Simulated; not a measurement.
**Calculated with an electronic-structure code: CaCuGeH, relaxation**

Run with:

```bash
dft run input.yaml --threads 2 --pin off --max-ram 3584MiB --backend cpu --events-out ev --progress --plain --runs-dir out
```

Input:

```yaml
crystal:
  lattice:
    - [2.011414, 3.483869, 0.0]
    - [-2.011414, 3.483869, 0.0]
    - [0.0, 0.0, 4.829478]
  atoms:
    - { symbol: Ca, position: [0.0, 0.0, 0.0] }
    - { symbol: Cu, position: [0.66667, 0.66666, 0.5395], spin: 1, spin_axis: [0.0, 0.0, 1.0] }
    - { symbol: Ge, position: [0.33333, 0.33334, 0.4551] }
    - { symbol: H, position: [0.66667, 0.66666, 0.8703] }
kpoints:
  mp_grid: { grid: [5, 5, 4], shift: [0, 0, 0] }
magnetization:
  noncollinear: true
  spin_orbit: true
scf:
  occupations: { method: fermi_dirac }
  lower_state_search: "off"
hamiltonian:
  pseudopotentials: { kind: paw_fr }
  xc: r2scan
  hubbard:
    projectors: all-electron-ortho-atomic
    sites: [{ species: Cu, l: d, u: 2.01, j: 0.78 }]
basis:
  ecutwfc: 500
  fft_grid_basis: typed
relax:
  max_steps: 80
  cell: { p_target: 5.0 }
  f_tol: 0.03
output:
  forces: true
  stress: true
  eigenvalues: true
  bader: true
  populations: true
  elf: true
  write_potential: true
  volumetric_format: npy
  dos:
    e_range: [-12, 8]
    de: 0.05
    projected: { site_lists: { Ca: [Ca], Cu: [Cu], Ge: [Ge], H: [H] } }
    method: { smearing: { sigma: 0.1, scheme: gaussian } }
  write_density: true
checkpoint:
  read: saved_state
```

Origin of the cell: a known structure type with other elements, at an estimated volume, so it need not be a known compound.

The smearing width isn't typed, so it takes its default of 0.1 eV.

The saved state is a converged single point of the same cell.

Steps («new basis» is an SCF on plane waves selected anew at the same cell):

| step | ΔH (meV/atom) | max force component (eV/Å) | P (GPa) | volume (Å³) | SCF iterations | step was |
| --- | --- | --- | --- | --- | --- | --- |
| 1 | 0.0 | 0.093 | -1.59 | 67.69 | 14 | accepted |
| 2 | -50.6 | 0.209 | 2.19 | 63.15 | 14 | accepted |
| 3 | -76.1 | 0.231 | 5.50 | 59.95 | 13 | accepted |
| 4 | -82.9 | 0.149 | 6.03 | 58.83 | 14 | accepted |
| 5 | -84.1 | 0.047 | 4.63 | 59.35 | 10 | accepted |
| 6 | -84.2 | 0.023 | 5.03 | 59.02 | 10 | accepted |
| 7 | -84.2 | 0.003 | 5.00 | 59.02 | 9 | accepted |
| 8 | -83.9 | 0.003 | 4.98 | 59.02 | 10 | new basis |
| 9 | -83.9 | 0.004 | 5.01 | 58.96 | 8 | accepted |
| 10 | -83.9 | 0.004 | 5.01 | 58.96 | 5 | new basis |

Step 1, with forces in eV/Å:

```xyz
4
Lattice="2.011 3.484 0.000 -2.011 3.484 0.000 0.000 0.000 4.829" Properties=species:S:1:pos:R:3:forces:R:3 pbc="T T T" step=1
Ca    0.000    0.000    0.000    0.000    0.000   -0.007
Cu    0.000    4.645    2.606    0.000    0.000    0.091
Ge    0.000    2.323    2.198    0.000    0.000    0.010
H     0.000    4.645    4.203    0.000    0.000   -0.093
```

Step 2, with forces in eV/Å:

```xyz
4
Lattice="1.992 3.450 0.000 -1.992 3.450 0.000 0.000 0.000 4.594" Properties=species:S:1:pos:R:3:forces:R:3 pbc="T T T" step=2
Ca    0.000    0.000    0.005    0.000    0.000   -0.144
Cu    0.000    4.600    2.462    0.000    0.000    0.014
Ge    0.000    2.300    2.064    0.000    0.000    0.209
H     0.000    4.600    4.037    0.000    0.000   -0.079
```

Step 3, with forces in eV/Å:

```xyz
4
Lattice="1.993 3.452 0.000 -1.993 3.452 0.000 0.000 0.000 4.358" Properties=species:S:1:pos:R:3:forces:R:3 pbc="T T T" step=3
Ca    0.000    0.000   -0.040    0.000    0.000    0.018
Cu    0.000    4.602    2.320    0.000    0.000   -0.231
Ge    0.000    2.301    1.989    0.000    0.000    0.087
H     0.000    4.602    3.859    0.000    0.000    0.126
```

Step 4, with forces in eV/Å:

```xyz
4
Lattice="2.012 3.485 0.000 -2.012 3.485 0.000 0.000 0.000 4.194" Properties=species:S:1:pos:R:3:forces:R:3 pbc="T T T" step=4
Ca    0.000    0.000   -0.039    0.000    0.000   -0.089
Cu    0.000    4.647    2.187    0.000    0.000   -0.092
Ge    0.000    2.323    1.940    0.000    0.000    0.032
H     0.000    4.647    3.735    0.000    0.000    0.149
```

Step 5, with forces in eV/Å:

```xyz
4
Lattice="2.027 3.511 0.000 -2.027 3.511 0.000 0.000 0.000 4.170" Properties=species:S:1:pos:R:3:forces:R:3 pbc="T T T" step=5
Ca    0.000    0.000   -0.064    0.000    0.000   -0.007
Cu    0.000    4.681    2.168    0.000    0.000    0.032
Ge    0.000    2.341    1.926    0.000    0.000    0.022
H     0.000    4.681    3.746    0.000    0.000   -0.047
```

Step 6, with forces in eV/Å:

```xyz
4
Lattice="2.028 3.512 0.000 -2.028 3.512 0.000 0.000 0.000 4.143" Properties=species:S:1:pos:R:3:forces:R:3 pbc="T T T" step=6
Ca    0.000    0.000   -0.067    0.000    0.000    0.003
Cu    0.000    4.683    2.152    0.000    0.000   -0.023
Ge    0.000    2.341    1.917    0.000    0.000    0.002
H     0.000    4.683    3.725    0.000    0.000    0.019
```

Step 10, with forces in eV/Å:

```xyz
4
Lattice="2.029 3.514 0.000 -2.029 3.514 0.000 0.000 0.000 4.136" Properties=species:S:1:pos:R:3:forces:R:3 pbc="T T T" step=10
Ca    0.000    0.000   -0.068    0.000    0.000   -0.003
Cu    0.000    4.685    2.145    0.000    0.000    0.000
Ge    0.000    2.342    1.914    0.000    0.000    0.004
H     0.000    4.685    3.722    0.000    0.000   -0.002
```

- Enthalpy lowered by: 83.9 meV/atom
- Volume change: -12.89 %
- Final pressure: 5.01 GPa
- Relaxation steps listed: 10
- Gap on the mesh: none (metal)

Caveats: a starting moment was lost; no moments, though an odd count or open d shells may carry them; the k mesh is coarse if the cell is a metal; the relaxation held the start's symmetry, so the end may be a saddle point.

It ran for 9.2 min on 2 threads of Arm Neoverse V2 (shared host), peak memory 1 GiB, from a saved density.
